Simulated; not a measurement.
# Mg₆ZrN, before and after

This trial cell of Mg₆ZrN was written down by chemical analogy (P3m1, No. 156). Its size is a guess.

start.cif

```cif
data_structure
_symmetry_space_group_name_H-M 'P3m1'
_symmetry_Int_Tables_number 156
_cell_length_a 3.2000
_cell_length_b 3.2000
_cell_length_c 17.6000
_cell_angle_alpha 90.000
_cell_angle_beta 90.000
_cell_angle_gamma 120.000
_cell_volume 156.08
loop_
_atom_site_label
_atom_site_type_symbol
_atom_site_symmetry_multiplicity
_atom_site_Wyckoff_symbol
_atom_site_fract_x
_atom_site_fract_y
_atom_site_fract_z
_atom_site_occupancy
Mg1 Mg 1 b 0.33333 0.66667 0.14300 1
Mg2 Mg 1 a 0.00000 0.00000 0.28600 1
Mg3 Mg 1 c 0.66667 0.33333 0.85700 1
Mg4 Mg 1 b 0.33333 0.66667 0.42900 1
Mg5 Mg 1 a 0.00000 0.00000 0.57100 1
Mg6 Mg 1 b 0.33333 0.66667 0.71400 1
Zr1 Zr 1 a 0.00000 0.00000 0.00000 1
N1 N 1 c 0.66667 0.33333 0.06500 1
```

Level of theory: DFT PBE, scalar-relativistic, plane waves, PAW. Cutoff 420 eV, Gaussian smearing, Γ-centred meshes. Cell and atoms relax first on a coarse mesh, the cell is then made exact in the group found at 0.06 to 0.08 Å, and last on a converged mesh; the steps can't lower the symmetry of their start. No spin polarisation.

end.cif

```cif
data_structure
_symmetry_space_group_name_H-M 'P3m1'
_symmetry_Int_Tables_number 156
_cell_length_a 3.2213
_cell_length_b 3.2213
_cell_length_c 18.0084
_cell_angle_alpha 90.000
_cell_angle_beta 90.000
_cell_angle_gamma 120.000
_cell_volume 161.83
loop_
_atom_site_label
_atom_site_type_symbol
_atom_site_symmetry_multiplicity
_atom_site_Wyckoff_symbol
_atom_site_fract_x
_atom_site_fract_y
_atom_site_fract_z
_atom_site_occupancy
Mg1 Mg 1 b 0.33333 0.66667 0.13876 1
Mg2 Mg 1 a 0.00000 0.00000 0.28612 1
Mg3 Mg 1 c 0.66667 0.33333 0.85675 1
Mg4 Mg 1 b 0.33333 0.66667 0.42813 1
Mg5 Mg 1 a 0.00000 0.00000 0.56917 1
Mg6 Mg 1 b 0.33333 0.66667 0.71146 1
Zr1 Zr 1 a 0.00000 0.00000 0.00234 1
N1 N 1 c 0.66667 0.33333 0.07227 1
```

The symmetry stays P3m1 (No. 156). The volume per atom grows by 3.7 %, from 19.5 to 20.2 Å³. The shortest distance goes from 2.17 Å (Zr–N) to 2.21 Å (Mg–N).

```
Volume per atom                            : 20.23 Å³
Density                                    : 2.58 g/cm³
Energy over the elements                   : −0.27 eV/atom
Gap on the 12×12×2 mesh of the 8-atom cell : 0 eV (a metal)
```

The zero of energy is the elements' standard structures at the same level (N₂ as a molecule); no fitted shifts are applied.

The last run used Gaussian smearing of 0.10 eV. The cell is a metal run without spin; a magnetic state may lie lower. A structure relaxed within its symmetry needn't be a true minimum. Another cell of the same search, in P4/nmm, lies 108 meV/atom lower, so this cell isn't the stable form at this level.

Wall times, where recorded: PBE single point (8 atoms), 12 s; PBE cell relaxation (3 runs, 8 to 16 atoms), 28 s to 2.4 min each. They ran on one thread of Intel Xeon Platinum 8375C (Ice Lake). Launch command: `dft run input.yaml --threads 1 --pin off --max-ram 2560MiB --backend cpu --events-out ev --progress --plain --runs-dir out`. The times give a sense of scale, and aren't a controlled comparison. The hosts were shared, so the times are rough. The program was a development build.
